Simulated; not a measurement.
# LuSb₂, relaxation

Run with:

```bash
dft run input.yaml --threads 2 --pin off --max-ram 3584MiB --backend cpu --events-out ev --progress --plain --runs-dir out
```

The input file (plane waves):

```yaml
crystal:
  lattice:
    - [-0.03976718, 3.63428639, -0.04771626]
    - [5.23165853, -1.87319844, -0.11723495]
    - [-0.78234414, 1.92222621, -7.43582976]
  atoms:
    - { symbol: Sb, position: [0.175868, 0.258166, 0.955246] }
    - { symbol: Sb, position: [0.846609, 0.732166, 0.040235] }
    - { symbol: Lu, position: [0.857637, 0.397246, 0.687895] }
    - { symbol: Lu, position: [0.160378, 0.607298, 0.310421] }
    - { symbol: Sb, position: [0.602436, 0.808511, 0.610109] }
    - { symbol: Sb, position: [0.386356, 0.194859, 0.396584] }
kpoints:
  mp_grid: { grid: [5, 4, 3], shift: [0.0, 0.0, 0.5] }
magnetization:
  spin_polarized: false
scf:
  occupations: { method: fermi_dirac, width: 0.1353 }
  lower_state_search: "off"
hamiltonian:
  pseudopotentials: { kind: paw }
  xc: r2scan
basis:
  ecutwfc: 500
  fft_grid_basis: typed
relax:
  max_steps: 40
  cell: { p_target: 5.0 }
  f_tol: 0.03
output:
  forces: true
  stress: true
  eigenvalues: true
  populations: true
  elf: true
  write_potential: true
  volumetric_format: npy
  dos:
    e_range: [-12, 8]
    de: 0.05
    projected: { site_lists: { Lu: [Lu], Sb: [Sb] } }
  write_density: true
  bader: false
checkpoint:
  read: saved_state
```

Origin of the cell: a known structure type with other elements, at an estimated volume, so it need not be a known compound.

The saved state is a converged single point of the same cell.

Steps («new basis» is an SCF on plane waves selected anew at the same cell):

| step | ΔH (meV/atom) | max force component (eV/Å) | P (GPa) | volume (Å³) | SCF iterations | step was |
| --- | --- | --- | --- | --- | --- | --- |
| 1 | 0.0 | 1.318 | 16.38 | 140.74 | 10 | accepted |
| 2 | -150.2 | 0.401 | 5.21 | 155.03 | 11 | accepted |
| 3 | -157.2 | 0.187 | 5.29 | 153.72 | 10 | accepted |
| 4 | -162.0 | 0.107 | 5.06 | 154.49 | 8 | accepted |
| 5 | -174.3 | 0.714 | 4.92 | 153.92 | 10 | accepted |
| 6 | -182.9 | 0.761 | 5.25 | 151.39 | 10 | accepted |
| 7 | -198.9 | 0.164 | 4.88 | 151.91 | 9 | accepted |
| 8 | -197.9 | 0.101 | 4.82 | 152.11 | 10 | rejected |
| 9 | -202.3 | 0.046 | 4.94 | 151.84 | 14 | accepted |
| 10 | -202.5 | 0.020 | 5.06 | 151.50 | 8 | accepted |
| 11 | -202.7 | 0.033 | 5.06 | 151.35 | 8 | accepted |
| 12 | -200.7 | 0.215 | 5.14 | 150.64 | 10 | rejected |
| 13 | -202.9 | 0.104 | 4.91 | 151.24 | 16 | accepted |
| 14 | -203.3 | 0.026 | 4.96 | 151.60 | 8 | accepted |
| 15 | -203.3 | 0.008 | 4.99 | 151.43 | 8 | accepted |
| 16 | -203.3 | 0.003 | 5.01 | 151.39 | 8 | accepted |
| 17 | -204.0 | 0.003 | 5.03 | 151.39 | 9 | new basis |
| 18 | -204.0 | 0.002 | 4.99 | 151.47 | 7 | accepted |
| 19 | -204.0 | 0.002 | 4.99 | 151.47 | 6 | new basis |

Step 1, with forces in eV/Å:

```xyz
6
Lattice="-0.040 3.634 -0.048 5.232 -1.873 -0.117 -0.782 1.922 -7.436" Properties=species:S:1:pos:R:3:forces:R:3 pbc="T T T" step=1
Sb    0.596    1.992   -7.142   -0.633   -0.814   -1.129
Sb    3.765    1.783   -0.425    0.656    0.651    0.990
Lu    1.506    3.695   -5.203   -0.672    0.375    0.059
Lu    2.928    0.042   -2.387    0.620   -0.631   -0.196
Sb    3.729    1.848   -4.660    1.318    0.152   -0.436
Sb    0.694    1.801   -2.990   -1.289    0.266    0.712
```

Step 2, with forces in eV/Å:

```xyz
6
Lattice="-0.026 3.768 -0.022 5.343 -1.922 -0.084 -0.867 1.933 -7.716" Properties=species:S:1:pos:R:3:forces:R:3 pbc="T T T" step=2
Sb    0.511    1.950   -7.493    0.401   -0.094   -0.213
Sb    3.897    1.904   -0.310   -0.336    0.002    0.140
Lu    1.445    3.823   -5.369   -0.053   -0.003   -0.095
Lu    3.025   -0.003   -2.452   -0.037   -0.003    0.094
Sb    3.874    1.910   -4.824    0.122    0.008   -0.054
Sb    0.588    1.869   -3.021   -0.097    0.090    0.128
```

Step 3, with forces in eV/Å:

```xyz
6
Lattice="0.008 3.683 -0.008 5.353 -1.831 -0.201 -0.698 1.853 -7.768" Properties=species:S:1:pos:R:3:forces:R:3 pbc="T T T" step=3
Sb    0.735    1.894   -7.726    0.050   -0.020    0.166
Sb    3.912    1.864   -0.248   -0.024   -0.012   -0.183
Lu    1.540    3.736   -5.442    0.007   -0.037   -0.185
Lu    3.128    0.008   -2.535   -0.039    0.035    0.179
Sb    4.016    1.877   -4.972   -0.182   -0.015    0.013
Sb    0.649    1.850   -3.013    0.187    0.048    0.009
```

Step 4, with forces in eV/Å:

```xyz
6
Lattice="0.026 3.677 -0.012 5.353 -1.801 -0.154 -0.756 1.852 -7.814" Properties=species:S:1:pos:R:3:forces:R:3 pbc="T T T" step=4
Sb    0.691    1.899   -7.729   -0.020   -0.012    0.027
Sb    3.928    1.869   -0.251    0.023    0.010   -0.031
Lu    1.508    3.742   -5.476    0.043   -0.053    0.031
Lu    3.114    0.026   -2.504   -0.047    0.037   -0.032
Sb    3.966    1.885   -4.952   -0.107   -0.015   -0.068
Sb    0.655    1.873   -3.029    0.107    0.032    0.073
```

Step 5, with forces in eV/Å:

```xyz
6
Lattice="0.108 3.532 -0.017 5.401 -1.605 -0.031 -0.901 1.765 -7.998" Properties=species:S:1:pos:R:3:forces:R:3 pbc="T T T" step=5
Sb    0.605    1.855   -7.858   -0.714    0.037   -0.212
Sb    4.038    1.840   -0.204    0.642    0.046    0.256
Lu    1.460    3.631   -5.600    0.143   -0.008    0.697
Lu    3.122    0.101   -2.453   -0.034   -0.015   -0.667
Sb    3.906    1.857   -4.999   -0.016   -0.014   -0.030
Sb    0.686    1.897   -3.028   -0.021   -0.046   -0.046
```

Step 6, with forces in eV/Å:

```xyz
6
Lattice="0.151 3.367 -0.023 5.466 -1.456 0.097 -1.073 1.676 -8.159" Properties=species:S:1:pos:R:3:forces:R:3 pbc="T T T" step=6
Sb    0.420    1.781   -7.962   -0.418    0.053   -0.310
Sb    4.177    1.792   -0.145    0.301    0.072    0.346
Lu    1.401    3.479   -5.679    0.058    0.036    0.761
Lu    3.106    0.148   -2.415    0.112   -0.061   -0.668
Sb    3.860    1.799   -5.037   -0.030   -0.040    0.097
Sb    0.663    1.866   -3.021   -0.023   -0.060   -0.226
```

Step 7, with forces in eV/Å:

```xyz
6
Lattice="0.081 3.438 -0.029 5.447 -1.593 0.065 -1.050 1.742 -8.080" Properties=species:S:1:pos:R:3:forces:R:3 pbc="T T T" step=7
Sb    0.369    1.794   -7.901    0.136    0.064   -0.065
Sb    4.122    1.810   -0.148   -0.164   -0.024    0.082
Lu    1.376    3.523   -5.591    0.010    0.015    0.093
Lu    3.092    0.101   -2.454    0.024   -0.021   -0.087
Sb    3.849    1.795   -5.012   -0.047    0.007    0.029
Sb    0.621    1.840   -3.029    0.040   -0.040   -0.052
```

Step 9, with forces in eV/Å:

```xyz
6
Lattice="0.013 3.406 -0.007 5.504 -1.675 0.057 -1.095 1.695 -8.106" Properties=species:S:1:pos:R:3:forces:R:3 pbc="T T T" step=9
Sb    0.343    1.726   -7.942   -0.035    0.009   -0.021
Sb    4.077    1.731   -0.115    0.035   -0.003    0.021
Lu    1.290    3.427   -5.584   -0.009    0.006    0.010
Lu    3.130    0.034   -2.472    0.003   -0.011   -0.015
Sb    3.806    1.731   -5.026    0.046   -0.010   -0.010
Sb    0.612    1.730   -3.033   -0.039    0.008    0.015
```

Step 10, with forces in eV/Å:

```xyz
6
Lattice="0.009 3.403 -0.003 5.504 -1.680 0.052 -1.093 1.686 -8.093" Properties=species:S:1:pos:R:3:forces:R:3 pbc="T T T" step=10
Sb    0.341    1.720   -7.934   -0.011    0.003    0.003
Sb    4.076    1.724   -0.110    0.011   -0.005   -0.003
Lu    1.294    3.419   -5.573   -0.002   -0.003   -0.013
Lu    3.122    0.024   -2.472    0.004    0.006    0.013
Sb    3.817    1.720   -5.017    0.018   -0.001   -0.002
Sb    0.600    1.723   -3.027   -0.020    0.001    0.002
```

Step 11, with forces in eV/Å:

```xyz
6
Lattice="0.002 3.403 0.001 5.511 -1.691 0.038 -1.078 1.680 -8.077" Properties=species:S:1:pos:R:3:forces:R:3 pbc="T T T" step=11
Sb    0.352    1.713   -7.928    0.001   -0.002    0.017
Sb    4.078    1.717   -0.113    0.001   -0.005   -0.018
Lu    1.310    3.411   -5.567    0.004   -0.006   -0.028
Lu    3.121    0.015   -2.474    0.001    0.012    0.033
Sb    3.844    1.711   -5.013   -0.004    0.006    0.012
Sb    0.588    1.715   -3.026   -0.002   -0.005   -0.016
```

Step 13, with forces in eV/Å:

```xyz
6
Lattice="-0.007 3.386 0.002 5.544 -1.694 -0.001 -1.032 1.672 -8.061" Properties=species:S:1:pos:R:3:forces:R:3 pbc="T T T" step=13
Sb    0.387    1.700   -7.933    0.104   -0.009   -0.007
Sb    4.115    1.698   -0.130   -0.103    0.009    0.006
Lu    1.362    3.386   -5.581    0.002    0.004   -0.044
Lu    3.141    0.012   -2.483   -0.001   -0.007    0.050
Sb    3.922    1.696   -5.017   -0.002    0.010    0.035
Sb    0.581    1.701   -3.045    0.001   -0.007   -0.040
```

Step 14, with forces in eV/Å:

```xyz
6
Lattice="-0.004 3.399 0.001 5.526 -1.698 -0.009 -1.017 1.680 -8.072" Properties=species:S:1:pos:R:3:forces:R:3 pbc="T T T" step=14
Sb    0.408    1.705   -7.942   -0.002    0.005   -0.026
Sb    4.094    1.711   -0.140    0.001   -0.006    0.023
Lu    1.375    3.403   -5.600    0.012   -0.003    0.009
Lu    3.127    0.013   -2.482   -0.013    0.003   -0.007
Sb    3.923    1.710   -5.006    0.000   -0.005   -0.004
Sb    0.579    1.706   -3.077    0.002    0.005    0.005
```

Step 19, with forces in eV/Å:

```xyz
6
Lattice="-0.001 3.394 0.000 5.531 -1.691 -0.001 -1.026 1.679 -8.069" Properties=species:S:1:pos:R:3:forces:R:3 pbc="T T T" step=19
Sb    0.399    1.707   -7.940    0.001    0.000    0.001
Sb    4.101    1.709   -0.131   -0.001    0.000   -0.001
Lu    1.374    3.400   -5.595   -0.001    0.000   -0.001
Lu    3.126    0.016   -2.476    0.001    0.000    0.001
Sb    3.924    1.708   -5.000    0.000    0.000    0.002
Sb    0.576    1.708   -3.072    0.000    0.000   -0.001
```

```
Enthalpy lowered by     : 204.0 meV/atom
Volume change           : 7.62 %
Final pressure          : 4.99 GPa
Relaxation steps listed : 19
Gap on the mesh         : none (metal)
```

Caveats: no spin-orbit coupling, though heavy elements are present; the k mesh is coarse if the cell is a metal.

It ran for 26 min on 2 threads of AMD EPYC 7R43 64-Core Processor (Zen 3), with other jobs on the host, peak memory 1 GiB, from a saved density.
